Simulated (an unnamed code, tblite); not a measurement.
SrZrO₃: GFN1-xTB, run from Python

These are simulated results from tblite 0.8.0, not measurements. The cell was built from a prototype and was relaxed with r2SCAN in plane waves (unnamed code). It may be hypothetical. All runs are without spin polarisation.

It is cubic, Pm-3m (No. 221); conventional cell a = 4.148 Å, 14.27 Å³ an atom. Sr is surrounded by 12 O at 2.93 Å; Zr is surrounded by 6 O at 2.07 Å; O is surrounded by 2 Zr at 2.07 Å and 4 Sr at 2.93 Å.

tblite solves periodic systems at the zone centre alone, so the script builds a cluster of 2×2×2 conventional cells (40 atoms), which folds in a coarse mesh of k points.

run.py reads:

```python
import json
from ase import Atoms
from ase.build import make_supercell
from ase.units import Bohr, GPa, Hartree
from tblite.interface import Calculator

atoms = Atoms(['Sr', 'Zr', 'O', 'O', 'O'],
              cell=[[4.14767016, 0.0, 0.0], [0.0, 4.14767016, 0.0], [0.0, 0.0, 4.14767016]],
              scaled_positions=[[0.0, 0.0, 0.0], [0.5, 0.5, 0.5], [0.5, 0.5, 0.0], [0.5, 0.0, 0.5], [0.0, 0.5, 0.5]],
              pbc=True)
cluster = make_supercell(atoms, [[2, 0, 0], [0, 2, 0], [0, 0, 2]])
calc = Calculator('GFN1-xTB', cluster.numbers, cluster.positions / Bohr, lattice=cluster.cell[:] / Bohr, periodic=cluster.pbc)
calc.set('temperature', 0.02 / Hartree)
calc.set('max-iter', 150)
res = calc.singlepoint()
levels = res.get('orbital-energies') * Hartree
nv = round(res.get('orbital-occupations').sum() / 2)
cells = len(cluster) // len(atoms)
out = {'energy_per_cell': res.get('energy') * Hartree / cells, 'homo': levels[nv - 1], 'lumo': levels[nv],
       'stress': (-res.get('virial') * Hartree / cluster.get_volume() / GPa).tolist(), 'charges': res.get('charges')[:len(atoms)].tolist(), 'electrons': 2 * nv / cells}
json.dump(out, open('results.json', 'w'))
for key, value in out.items():
    print(key, value)
```

Command: `python run.py`.

The log:

```
------------------------------------------------------------
  cycle        total energy    energy error   density error
------------------------------------------------------------
      1     -27.14154540704  -2.7163387E+01   1.4254561E+00
      2      11407.58129034   1.1434723E+04   5.0813488E+00
      3      4211.913773393  -7.1956675E+03   2.4037921E+00
      4      300.0166091359  -3.9118972E+03   1.1573928E+00
      5      1332.944582165   1.0329280E+03   1.1027675E+00
      6      332.7181556757  -1.0002264E+03   9.6261784E-01
      7      14.92647974722  -3.1779168E+02   7.6664367E-01
      8     -13.78665322703  -2.8713133E+01   7.3964518E-01
      9     -129.3974757563  -1.1561082E+02   5.5877656E-01
     10     -67.99739163793   6.1400084E+01   5.8261924E-01
     11     -135.6276639097  -6.7630272E+01   4.0278972E-01
     12     -108.8336749100   2.6793989E+01   4.3195561E-01
     13     -120.4126958274  -1.1579021E+01   2.6719831E-01
     14     -96.38518168607   2.4027514E+01   2.6365628E-01
     15     -135.9077489177  -3.9522567E+01   1.0150904E-01
     16     -135.7145960657   1.9315285E-01   8.2407667E-02
     17     -130.0613495677   5.6532465E+00   8.9463099E-02
     18     -135.7432311220  -5.6818816E+00   4.0757748E-02
     19     -135.9620304061  -2.1879928E-01   3.5858076E-02
     20     -136.3260076399  -3.6397723E-01   2.0623155E-02
     21     -131.3094749992   5.0165326E+00   6.0810033E-02
     22     -136.1559563454  -4.8464813E+00   1.5065957E-02
     23     -132.9295677844   3.2263886E+00   4.8701628E-02
     24     -135.7325413624  -2.8029736E+00   2.1276333E-02
     25     -136.2297440425  -4.9720268E-01   1.0238234E-02
     26     -135.6275999327   6.0214411E-01   2.2339745E-02
     27     -136.1889859557  -5.6138602E-01   1.0797649E-02
     28     -136.3248292892  -1.3584333E-01   4.7436812E-03
     29     -136.2885169805   3.6312309E-02   6.6753156E-03
     30     -136.3475741738  -5.9057193E-02   2.0784389E-03
     31     -136.3523774075  -4.8032337E-03   8.5851427E-04
     32     -136.3533839239  -1.0065165E-03   1.0430883E-04
     33     -136.3533178941   6.6029840E-05   2.2344983E-04
     34     -136.3533828858  -6.4991714E-05   4.4598539E-05
     35     -136.3533854203  -2.5344769E-06   3.0099761E-06
     36     -136.3533854107   9.5979829E-09   3.9413188E-06
------------------------------------------------------------

energy_per_cell -463.7955757674162
homo 167.07440748777105
lumo 172.228530822412
stress [[-89.58534382920553, -0.019922955529845677, -0.019922955355329747], [-0.0199229555298461, -89.58534382920182, -0.019922955446347302], [-0.019922955355329244, -0.019922955446349026, -89.5853438292138]]
charges [1.7288152663451604, 2.0247513721655093, -1.246384839051161, -1.246384838907446, -1.2463848390533159]
electrons 24.0
```

The cycle table is in hartree for the whole cluster, and the lines after it are in eV (the energy for one cell). The printed stress is in GPa and positive in compression, and the pressure is its mean diagonal.

GFN1-xTB gives a gap of 5.15 eV. On the same cell, plane-wave PBE (unnamed code, 6×6×6 k points and the special points) gives a gap of 3.36 eV and r2SCAN a gap of 3.90 eV; on shared hosts these took about 3 and 7.9 core-seconds on the 5-atom cell. Semilocal gaps usually lie below measured ones. xTB was fitted to molecules, so gaps, charges and pressures of solids can be far off, and the gap also depends on the size of the cluster.

The same script was run on cells scaled at fixed shape and fractional coordinates:

| volume (Å³/atom) | energy (meV/atom) | pressure (GPa, positive in compression) | gap (eV) |
| --- | --- | --- | --- |
| 12.56 | -1122.6 | -123.72 | 6.11 |
| 13.41 | -516.2 | -104.22 | 5.61 |
| 14.27 | 0.0 | -89.59 | 5.15 |
| 15.13 | 447.0 | -78.15 | 4.73 |
| 15.98 | 839.5 | -69.04 | 4.32 |

The minimum lies beyond the smallest of these volumes.

xTB was fitted mostly to molecules, and a small cluster samples few k points, so gaps, pressures and kinks along a curve can be far from a solid's.

Spin-orbit coupling is left out.
